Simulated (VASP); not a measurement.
The system is NdS.

```xyz
2
Lattice="1.4481 0.8360 4.6202 -1.4481 0.8360 4.6202 0.0000 -1.6721 4.6202" Properties=species:S:1:pos:R:3 pbc="T T T"
Nd    0.0000    0.0000    6.9304
S     0.0000    0.0000    0.0000
```

The cell comes from a database or a generator and needn't be the stable form of this composition.

Base run:

```yaml
Program: VASP 6.6.1
Functional: PBE
Potentials_or_basis: VASP PAW PBE potentials, release 64 (Nd, S)
Cutoff: 520 eV
k_mesh: 8 × 8 × 8
Occupations: gaussian, width 0.05 eV
Spin: collinear spin, random start
Starting_moments: "[-2.68, 0.0] μB"
Hubbard_terms: Nd f U = 2 eV
```

Its results: band gap on the k mesh none (metal or under the smearing width); pressure 30.5 GPa.

Question: The run is repeated on the same cell with these changes: spin from collinear spin, random start to no spin polarisation; further incar settings from ALGO = Normal; EDIFF = 1e-06; NBANDS = 21 to ALGO = Normal; EDIFF = 1e-06; NBANDS = 17. What comes out?

Answer: Band gap on the k mesh none (metal or under the smearing width); pressure 21.5 GPa.

Caveats: the magnetic or orbital state may not be the lowest (some runs); the pressure on the cell as given is tens of GPa (some runs); spin-orbit coupling is left out, which moves the levels of the heavy elements (some runs); U without spin polarisation on a metal has little footing (some runs).

Run times: of two timed runs behind this (PBE+U single point; inputs of 2 atoms), the shorter took 2.1 min of wall time and the longer 4.8 min, on one MPI rank of AMD EPYC 9R45 (Zen 5). Launch command: `mpirun -np 1 vasp_std > vasp.out`. The hosts were shared with other jobs.
